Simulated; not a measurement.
**SnSe2 (P-3m1): how far a G0W0 gap depends on its settings**

Aim: test how the G0W0 gap of SnSe2, CdI2 type moves with the number of bands, the screening cutoff and the other choices.

Code: an electronic-structure code. G0W0, plane waves. Calculated at 0 K for a non-magnetic cell.

### Step 1. The cell

The cell was relaxed beforehand with r2SCAN+rVV10.

The symmetry is P-3m1 (No. 164, trigonal); a = 3.825 Å, c = 6.227 Å in the conventional setting, 26.30 Å³ an atom. Near Sn stand 6 Se at 2.71 Å; near Se stand 3 Sn at 2.71 Å.

As a file:

```cif
data_structure
_symmetry_space_group_name_H-M 'P-3m1'
_symmetry_Int_Tables_number 164
_cell_length_a 3.8251
_cell_length_b 3.8251
_cell_length_c 6.2271
_cell_angle_alpha 90.000
_cell_angle_beta 90.000
_cell_angle_gamma 120.000
_cell_volume 78.91
loop_
_atom_site_label
_atom_site_type_symbol
_atom_site_symmetry_multiplicity
_atom_site_Wyckoff_symbol
_atom_site_fract_x
_atom_site_fract_y
_atom_site_fract_z
_atom_site_occupancy
Sn1 Sn 1 a 0.00000 0.00000 0.00000 1
Se1 Se 2 d 0.33333 0.66667 0.25308 1
```

### Step 2. 128 empty bands, 80 eV

Input file input.yaml:

```yaml
crystal:
  lattice:
    - [3.8251493298, 0.0, 0.0]
    - [-1.9125746649, 3.3126764929, 0.0]
    - [0.0, 0.0, 6.2270790644]
  atoms:
    - { symbol: Sn, position: [0.0, 0.0, 0.0] }
    - { symbol: Se, position: [0.3333333333, 0.6666666667, 0.2530782229] }
    - { symbol: Se, position: [0.6666666667, 0.3333333333, 0.7469217771] }
kpoints:
  mp_grid: { grid: [6, 6, 2] }
hamiltonian:
  xc: pbe
scf:
  occupations: { method: fixed }
gw:
  n_empty_bands: 128
  ecut_chi: 80
  qp_bands: [v2, c2]
  qp_kpoints: band_edges
  screening: { model: contour_deformation }
```

On the command line:

```console
dft run input.yaml --threads 2 --pin off --max-ram 3686MiB --backend cpu --events-out ev --progress --plain --runs-dir out
```

What it wrote, cut to the lines that bear on the results:

```text
Warning: RAYON_NUM_THREADS=2 ignored (pool sized by the plan → 2); use --threads N
[...]
Pseudopotentials: kind: paw
Pseudopotential: Sn, paw, valence charge 14, recommended cutoff 420 eV (normal), Sn.paw
Pseudopotential: Se, paw, valence charge 16, recommended cutoff 420 eV (normal), Se.paw
Functional definition: PBE
[...]
Crystal: 3 atoms, lattice volume = 78.906 Å³
Basis set: ecut = 420 eV, 1545 PW (Γ)
Bands: 28, of which v1, the nominal top of the filled ones, is band 23 counted from 1 (22 counted from 0)
Symmetry: 12 space group operations
Space group: P-3m1 (ITA 164), of the structure as read, at distance tolerance 4.3e-5 Å
k-points: 14 of 72
[...]
SCF iter   1: F=—  HF=-16963.345561 eV  |F-HF|=—  |Δ(HF+E_count)|=         —  Δρ=1.50e-3  dr2=2.79e-3  ethr=1.77e-3  ⟨swp⟩=5.0  Hψ=1426  notcnv=0  defer=37
[...]
SCF iter   6: F=-16963.344550 eV  HF=-16963.344550 eV  |F-HF|=3.31e-8  |Δ(HF+E_count)|=   3.20e-7  Δρ=5.34e-6  dr2=2.99e-8  ethr=2.17e-10  ⟨swp⟩=8.6  Hψ=1746  notcnv=0
[...]
NSCF: frozen V_eff on 14 k-points
G₀W₀ screening: q 1/14
G₀W₀ screening: q 2/14 (q-point 11)
G₀W₀ screening: q 3/14 (q-point 12)
G₀W₀ screening: q 4/14 (q-point 3)
G₀W₀ screening: q 5/14 (q-point 4)
G₀W₀ screening: q 6/14 (q-point 5)
G₀W₀ screening: q 7/14 (q-point 6)
G₀W₀ screening: q 8/14 (q-point 9)
G₀W₀ screening: q 9/14 (q-point 10)
G₀W₀ screening: q 10/14 (q-point 7)
G₀W₀ screening: q 11/14 (q-point 8)
G₀W₀ screening: q 12/14 (q-point 13)
[...]
     7    23      7.1374   -17.2358     2.0363   -14.9048  0.7103     6.8386     6.8426  root
     7    24      8.5366   -11.2535    -2.8108   -14.2981  0.7534     8.7714     8.7704  root
     7    25     11.9701    -7.6142    -3.9440   -11.7516  0.7682    12.1648    12.1636  root
     8    22      6.6073   -16.6170     2.0715   -14.2608  0.6919     6.3187     6.3227  root
     8    23      7.6155   -17.4503     1.9625   -15.1883  0.7250     7.3128     7.3160  root
     8    24      9.8907   -11.5676    -3.3875   -15.3040  0.7338    10.2441    10.2396  root
     8    25     12.7700    -9.3401    -4.2486   -13.9459  0.7463    13.1325    13.1272  root
    11    22      7.1049   -17.1014     2.0311   -14.7738  0.7094     6.8049     6.8084  root
    11    23      7.2763   -17.3268     2.1058   -14.8987  0.7176     6.9491     6.9541  root
    11    24      9.5438   -11.5362    -3.2581   -15.1199  0.7395     9.8730     9.8695  root
    11    25     12.3075    -7.7281    -4.0959   -12.0505  0.7621    12.5358    12.5340  root
    12    22      6.2562   -16.5057     2.5223   -13.6585  0.6672     5.9274     5.9313  root
    12    23      6.2562   -16.5057     2.5223   -13.6585  0.6672     5.9274     5.9313  root
    12    24      9.0408   -10.4597    -3.0846   -13.7843  0.7518     9.2821     9.2808  root
    12    25     14.1334    -9.5177    -4.8658   -14.7793  0.6914    14.5175    14.5291  root
    13    22      7.3947   -17.4567     2.0305   -15.1258  0.7196     7.0905     7.0943  root
    13    23      7.3947   -17.4567     2.0305   -15.1258  0.7196     7.0905     7.0943  root
    13    24     10.1229   -11.7787    -3.6429   -15.8033  0.7165    10.5088    10.5045  root
    13    25     12.3281    -7.7507    -4.1330   -12.1262  0.7599    12.5725    12.5706  root
```

Run time: 61 s. Hardware: 2 threads of an x86-64 CPU, shared host; peak memory 0.54 GiB.

With 128 empty bands and 80 eV for the screening, the 6×6×2 mesh shows 0.79 eV for PBE and 1.27 eV for the quasiparticles (+0.48 eV). The renormalisation factors Z of the two edge bands lie between 0.67 and 0.77.

### Step 3. 296 empty bands, 140 eV

Edit input.yaml of step 2 so:

```diff
@@ -16,4 +16,4 @@
 gw:
-  n_empty_bands: 128
-  ecut_chi: 80
+  n_empty_bands: 296
+  ecut_chi: 140
   qp_bands: [v2, c2]
```

On the command line:

```console
dft run input.yaml --threads 2 --pin off --max-ram 3686MiB --backend cpu --events-out ev --progress --plain --runs-dir out
```

What it wrote, cut to the lines that bear on the results:

```text
Warning: RAYON_NUM_THREADS=2 ignored (pool sized by the plan → 2); use --threads N
[...]
[... 4 set-up lines as earlier in the session ...]
[...]
Crystal: 3 atoms, lattice volume = 78.906 Å³
Basis set: ecut = 420 eV, 1545 PW (Γ)
Bands: 28, of which v1, the nominal top of the filled ones, is band 23 counted from 1 (22 counted from 0)
[... 2 set-up lines as earlier in the session ...]
k-points: 14 of 72
[...]
SCF iter   1: F=—  HF=-16963.345561 eV  |F-HF|=—  |Δ(HF+E_count)|=         —  Δρ=1.50e-3  dr2=2.79e-3  ethr=1.77e-3  ⟨swp⟩=5.0  Hψ=1426  notcnv=0  defer=37
[...]
    11    22      7.1049   -17.1014     1.7996   -14.7738  0.7077     6.5652     6.5769  root
    11    23      7.2763   -17.3268     1.8682   -14.8987  0.7159     6.7018     6.7165  root
    11    24      9.5438   -11.5362    -3.5283   -15.1199  0.7378     9.5994     9.5993  root
    11    25     12.3075    -7.7281    -4.2868   -12.0505  0.7627    12.3431    12.3431  root
    12    22      6.2562   -16.5057     2.3309   -13.6585  0.6656     5.7301     5.7400  root
    12    23      6.2562   -16.5057     2.3309   -13.6585  0.6656     5.7301     5.7400  root
    12    24      9.0408   -10.4597    -3.3225   -13.7843  0.7503     9.0429     9.0429  root
    12    25     14.1334    -9.5177    -5.1357   -14.7793  0.6856    14.2597    14.2593  root
    13    22      7.3947   -17.4567     1.7871   -15.1258  0.7179     6.8367     6.8509  root
    13    23      7.3947   -17.4567     1.7871   -15.1258  0.7179     6.8367     6.8509  root
    13    24     10.1229   -11.7787    -3.9250   -15.8033  0.7141    10.2228    10.2225  root
    13    25     12.3281    -7.7507    -4.3236   -12.1262  0.7600    12.3800    12.3799  root
```

Wall time 3.6 min (2 threads of an x86-64 CPU, shared host); peak memory 0.79 GiB.

On its 6×6×2 mesh the gap goes from 0.79 eV (PBE) to 1.29 eV, a shift of +0.50 eV, with 296 empty bands and a screening cutoff of 140 eV. The renormalisation factors Z of the two edge bands lie between 0.67 and 0.77.

### Step 4. 545 empty bands, 210 eV

Edit input.yaml of step 3 so:

```diff
@@ -16,4 +16,4 @@
 gw:
-  n_empty_bands: 296
-  ecut_chi: 140
+  n_empty_bands: 545
+  ecut_chi: 210
   qp_bands: [v2, c2]
```

On the command line:

```console
dft run input.yaml --threads 2 --pin off --max-ram 3686MiB --backend cpu --events-out ev --progress --plain --runs-dir out
```

What it wrote, cut to the lines that bear on the results:

```text
Warning: RAYON_NUM_THREADS=2 ignored (pool sized by the plan → 2); use --threads N
[...]
[... 4 set-up lines as earlier in the session ...]
[...]
Crystal: 3 atoms, lattice volume = 78.906 Å³
Basis set: ecut = 420 eV, 1545 PW (Γ)
Bands: 28, of which v1, the nominal top of the filled ones, is band 23 counted from 1 (22 counted from 0)
[... 2 set-up lines as earlier in the session ...]
k-points: 14 of 72
[...]
SCF iter   1: F=—  HF=-16963.345561 eV  |F-HF|=—  |Δ(HF+E_count)|=         —  Δρ=1.50e-3  dr2=2.79e-3  ethr=1.77e-3  ⟨swp⟩=5.0  Hψ=1426  notcnv=0  defer=37
[...]
    11    22      7.1049   -17.1014     1.6982   -14.7738  0.7071     6.4582     6.4755  root
    11    23      7.2763   -17.3268     1.7651   -14.8987  0.7156     6.5912     6.6134  root
    11    24      9.5438   -11.5362    -3.6484   -15.1199  0.7376     9.4793     9.4791  root
    11    25     12.3075    -7.7281    -4.3633   -12.0505  0.7657    12.2666    12.2666  root
    12    22      6.2562   -16.5057     2.2456   -13.6585  0.6675     5.6395     5.6546  root
    12    23      6.2562   -16.5057     2.2456   -13.6585  0.6675     5.6395     5.6546  root
    12    24      9.0408   -10.4597    -3.4275   -13.7843  0.7501     8.9381     8.9378  root
    12    25     14.1334    -9.5177    -5.2291   -14.7793  0.6904    14.1659    14.1657  root
    13    22      7.3947   -17.4567     1.6787   -15.1258  0.7176     6.7228     6.7425  root
    13    23      7.3947   -17.4567     1.6787   -15.1258  0.7176     6.7228     6.7425  root
    13    24     10.1229   -11.7787    -4.0506   -15.8033  0.7149    10.0970    10.0969  root
    13    25     12.3281    -7.7507    -4.3986   -12.1262  0.7630    12.3050    12.3050  root
```

Run time: 21 min. Hardware: 2 threads of an x86-64 CPU, shared host; peak memory 1.5 GiB.

With 545 empty bands and 210 eV for the screening, the 6×6×2 mesh shows 0.79 eV for PBE and 1.29 eV for the quasiparticles (+0.50 eV). The renormalisation factors Z of the two edge bands lie between 0.67 and 0.77.

### Step 5. A finer mesh, 6×6×4

Edit input.yaml of step 4 so:

```diff
@@ -10,3 +10,3 @@
 kpoints:
-  mp_grid: { grid: [6, 6, 2] }
+  mp_grid: { grid: [6, 6, 4] }
 hamiltonian:
@@ -16,4 +16,4 @@
 gw:
-  n_empty_bands: 545
-  ecut_chi: 210
+  n_empty_bands: 128
+  ecut_chi: 80
   qp_bands: [v2, c2]
```

On the command line:

```console
dft run input.yaml --threads 2 --pin off --max-ram 3686MiB --backend cpu --events-out ev --progress --plain --runs-dir out
```

What it wrote, cut to the lines that bear on the results:

```text
Warning: RAYON_NUM_THREADS=2 ignored (pool sized by the plan → 2); use --threads N
[...]
[... 4 set-up lines as earlier in the session ...]
[...]
Crystal: 3 atoms, lattice volume = 78.906 Å³
Basis set: ecut = 420 eV, 1545 PW (Γ)
Bands: 28, of which v1, the nominal top of the filled ones, is band 23 counted from 1 (22 counted from 0)
[... 2 set-up lines as earlier in the session ...]
k-points: 24 of 144
[...]
SCF iter   1: F=—  HF=-16963.338672 eV  |F-HF|=—  |Δ(HF+E_count)|=         —  Δρ=1.58e-3  dr2=3.18e-3  ethr=1.77e-3  ⟨swp⟩=5.0  Hψ=2447  notcnv=0  defer=66
[...]
    20    22      6.5989   -16.5463     2.1583   -14.0699  0.6971     6.2767     6.2809  root
    20    23      7.2968   -17.1771     1.9897   -14.8697  0.7220     6.9746     6.9790  root
    20    24      9.5493   -11.5756    -3.1676   -15.0578  0.7433     9.8667     9.8639  root
    20    25     12.3957    -8.3676    -4.1338   -12.8039  0.7734    12.7001    12.6982  root
    21    22      6.2580   -16.5100     2.5157   -13.6579  0.6744     5.9177     5.9217  root
    21    23      6.2580   -16.5100     2.5157   -13.6579  0.6744     5.9177     5.9217  root
    21    24      9.0417   -10.4939    -3.0423   -13.7833  0.7559     9.2900     9.2888  root
    21    25     14.1342    -9.5269    -4.8504   -14.7798  0.7007    14.5407    14.5366  root
    23    22      7.3966   -17.4052     1.9726   -15.1255  0.7242     7.0860     7.0895  root
    23    23      7.3966   -17.4052     1.9726   -15.1255  0.7242     7.0860     7.0895  root
    23    24     10.1238   -11.8033    -3.6100   -15.8026  0.7218    10.5187    10.5131  root
    23    25     12.3289    -7.8018    -4.0715   -12.1260  0.7771    12.5828    12.5817  root
```

It took 3.5 min on 2 threads of an x86-64 CPU, shared host; peak memory 0.63 GiB.

With 128 empty bands and 80 eV for the screening, the 6×6×4 mesh shows 0.79 eV for PBE and 1.27 eV for the quasiparticles (+0.48 eV). The renormalisation factors Z of the two edge bands lie between 0.67 and 0.77.

### Step 6. A plasmon pole in place of the full frequency dependence

Edit input.yaml of step 5 so:

```diff
@@ -10,3 +10,3 @@
 kpoints:
-  mp_grid: { grid: [6, 6, 4] }
+  mp_grid: { grid: [6, 6, 2] }
 hamiltonian:
@@ -16,6 +16,6 @@
 gw:
-  n_empty_bands: 128
-  ecut_chi: 80
+  n_empty_bands: 296
+  ecut_chi: 140
   qp_bands: [v2, c2]
   qp_kpoints: band_edges
-  screening: { model: contour_deformation }
+  screening: { model: godby_needs }
```

On the command line:

```console
dft run input.yaml --threads 2 --pin off --max-ram 3686MiB --backend cpu --events-out ev --progress --plain --runs-dir out
```

What it wrote, cut to the lines that bear on the results:

```text
Warning: RAYON_NUM_THREADS=2 ignored (pool sized by the plan → 2); use --threads N
[...]
[... 4 set-up lines as earlier in the session ...]
[...]
Crystal: 3 atoms, lattice volume = 78.906 Å³
Basis set: ecut = 420 eV, 1545 PW (Γ)
Bands: 28, of which v1, the nominal top of the filled ones, is band 23 counted from 1 (22 counted from 0)
[... 2 set-up lines as earlier in the session ...]
k-points: 14 of 72
[...]
SCF iter   1: F=—  HF=-16963.345561 eV  |F-HF|=—  |Δ(HF+E_count)|=         —  Δρ=1.50e-3  dr2=2.79e-3  ethr=1.77e-3  ⟨swp⟩=5.0  Hψ=1426  notcnv=0  defer=37
[...]
    11    22      7.1049   -17.1014     1.7464   -14.7738  0.7758     6.5221     6.5237  root
    11    23      7.2763   -17.3268     1.8239   -14.8987  0.7767     6.6710     6.6722  root
    11    24      9.5438   -11.5362    -3.4467   -15.1199  0.7892     9.6811     9.6809  root
    11    25     12.3075    -7.7281    -4.2947   -12.0505  0.8040    12.3351    12.3352  root
    12    22      6.2562   -16.5057     2.1593   -13.6585  0.7695     5.5737     5.5683  root
    12    23      6.2562   -16.5057     2.1593   -13.6585  0.7695     5.5737     5.5683  root
    12    24      9.0408   -10.4597    -3.2790   -13.7843  0.7944     9.0864     9.0864  root
    12    25     14.1334    -9.5177    -4.9939   -14.7793  0.7843    14.3971    14.4010  root
    13    22      7.3947   -17.4567     1.7550   -15.1258  0.7765     6.8170     6.8187  root
    13    23      7.3947   -17.4567     1.7550   -15.1258  0.7765     6.8170     6.8187  root
    13    24     10.1229   -11.7787    -3.7984   -15.8033  0.7841    10.3495    10.3490  root
    13    25     12.3281    -7.7507    -4.3318   -12.1262  0.8023    12.3718    12.3718  root
```

Run time: 5 min. Hardware: 2 threads of an x86-64 CPU, shared host; peak memory 1.2 GiB.

With 296 empty bands and 140 eV for the screening, the 6×6×2 mesh shows 0.79 eV for PBE and 1.34 eV for the quasiparticles (+0.55 eV). The renormalisation factors Z of the two edge bands lie between 0.77 and 0.80.

### Step 7. Norm-conserving pseudopotentials

Edit input.yaml of step 6 so:

```diff
@@ -13,2 +13,3 @@
   xc: pbe
+  pseudopotentials: { kind: nc }
 scf:
@@ -20,2 +21,2 @@
   qp_kpoints: band_edges
-  screening: { model: godby_needs }
+  screening: { model: contour_deformation }
```

On the command line:

```console
dft run input.yaml --threads 2 --pin off --max-ram 3686MiB --backend cpu --events-out ev --progress --plain --runs-dir out
```

What it wrote, cut to the lines that bear on the results:

```text
Warning: RAYON_NUM_THREADS=2 ignored (pool sized by the plan → 2); use --threads N
[...]
Pseudopotentials: kind: nc
Pseudopotential: Sn, nc, valence charge 14, recommended cutoff 979.609905 eV (normal), Sn.nc.paw
Pseudopotential: Se, nc, valence charge 16, recommended cutoff 1170.089609 eV (normal), Se.nc.paw
[... 1 set-up line as earlier in the session ...]
[...]
Crystal: 3 atoms, lattice volume = 78.906 Å³
Basis set: ecut = 1170.089609 eV, 7223 PW (Γ)
Bands: 28, of which v1, the nominal top of the filled ones, is band 23 counted from 1 (22 counted from 0)
[... 2 set-up lines as earlier in the session ...]
k-points: 14 of 72
[...]
SCF iter   1: F=—  HF=-8807.386241 eV  |F-HF|=—  |Δ(HF+E_count)|=         —  Δρ=3.57e-2  dr2=1.83e0  ethr=3.10e-3  ⟨swp⟩=7.2  Hψ=1682  notcnv=0  defer=38
[...]
    11    22      7.5175   -17.1026     1.8173   -14.7770  0.7071     6.9984     7.0093  root
    11    23      7.6885   -17.3249     1.8874   -14.8980  0.7152     7.1352     7.1490  root
    11    24      9.9495   -11.5559    -3.4955   -15.1426  0.7373    10.0411    10.0408  root
    11    25     12.7120    -7.7368    -4.2752   -12.0677  0.7618    12.7677    12.7676  root
    12    22      6.6693   -16.4979     2.3471   -13.6520  0.6649     6.1609     6.1706  root
    12    23      6.6693   -16.4979     2.3471   -13.6520  0.6649     6.1609     6.1706  root
    12    24      9.4477   -10.4762    -3.2929   -13.8042  0.7498     9.4828     9.4828  root
    12    25     14.5319    -9.5348    -5.1145   -14.8029  0.6852    14.6860    14.6855  root
    13    22      7.8085   -17.4576     1.8055   -15.1292  0.7173     7.2724     7.2856  root
    13    23      7.8085   -17.4576     1.8055   -15.1292  0.7173     7.2724     7.2856  root
    13    24     10.5278   -11.8013    -3.8915   -15.8303  0.7136    10.6661    10.6653  root
    13    25     12.7317    -7.7523    -4.3117   -12.1361  0.7594    12.8039    12.8038  root
```

It took 9.3 min on 2 threads of an x86-64 CPU, shared host; peak memory 1.5 GiB.

On its 6×6×2 mesh the gap goes from 0.79 eV (PBE) to 1.30 eV, a shift of +0.51 eV, with 296 empty bands and a screening cutoff of 140 eV. The renormalisation factors Z of the two edge bands lie between 0.66 and 0.77.

(Part 1 of 2 ends here.)
